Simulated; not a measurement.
## A Si vacancy and a C vacancy, 1.89 Å apart on the ideal sites in 4H-SiC, 94 atoms, charge 0 (k site)

All numbers come from an electronic-structure code (PAW, plane waves, no spin–orbit coupling) at the single k point (¼, ¼, ¼) without its symmetry partners. The atoms were relaxed with PBEsol in a fixed cell; other functionals are single points on those atoms unless said otherwise. The valence top and gap of the host come from its small cell on a dense mesh, with the band extrema sought between the mesh points, lined up by the mean potential, PBEsol gap 2.12 eV, r²SCAN gap 2.60 eV.

Cell: a = 9.234 Å, b = 10.663 Å, c = 10.076 Å, α = 90.00°, β = 90.00°, γ = 90.00°.

Nearest atoms after relaxation, from the placed atom (for vacancies from the middle of the vacant sites): Si at 2.39 Å, Si at 2.40 Å, Si at 2.40 Å, C at 2.47 Å, C at 2.51 Å, C at 2.53 Å, C at 3.18 Å, Si at 3.18 Å.

Chemical potentials μ are those of reference phases of the elements at zero temperature by the same functional (the usual solids, diamond for C, grey Sn, and the molecules H2, N2, O2, F2, Cl2, Br2 and S8).

```tsv
functional	E(defect) − E(host) − Σ nμ + q·E_VBM (eV)	monopole (eV)	alignment (eV)	formation energy at E_F = VBM (eV)	moment (μB)	wall time, shared host
PBEsol	8.39	0.00	0.00	8.39	0 (no spin)	7.1 s on NVIDIA H100 (relaxation)
r²SCAN	8.89	0.00	0.00	8.89	0 (no spin)	7.6 s on NVIDIA H100
```

r²SCAN one-electron levels near the gap (the ten most localised at most), from the host's valence top:

| level (eV) | spin | filling | atoms sharing it | element of the atom with most weight |
| --- | --- | --- | --- | --- |
| -0.17 | both | 2.00 | 17.7 | C |
| 0.73 | both | 2.00 | 8.0 | C |
| 1.00 | both | 0.00 | 8.3 | C |
| 2.23 | both | 0.00 | 9.9 | Si |
| 2.32 | both | 0.00 | 10.9 | Si |

The runs had no spin polarisation though PBEsol leaves holes or close levels at the Fermi level; a state of higher spin may be lower.

All elements are taken at their own reference at once; growth conditions shift these energies, within the limits that competing phases set.

One k point and a cell of this size can leave errors of several tenths of an eV in such numbers.
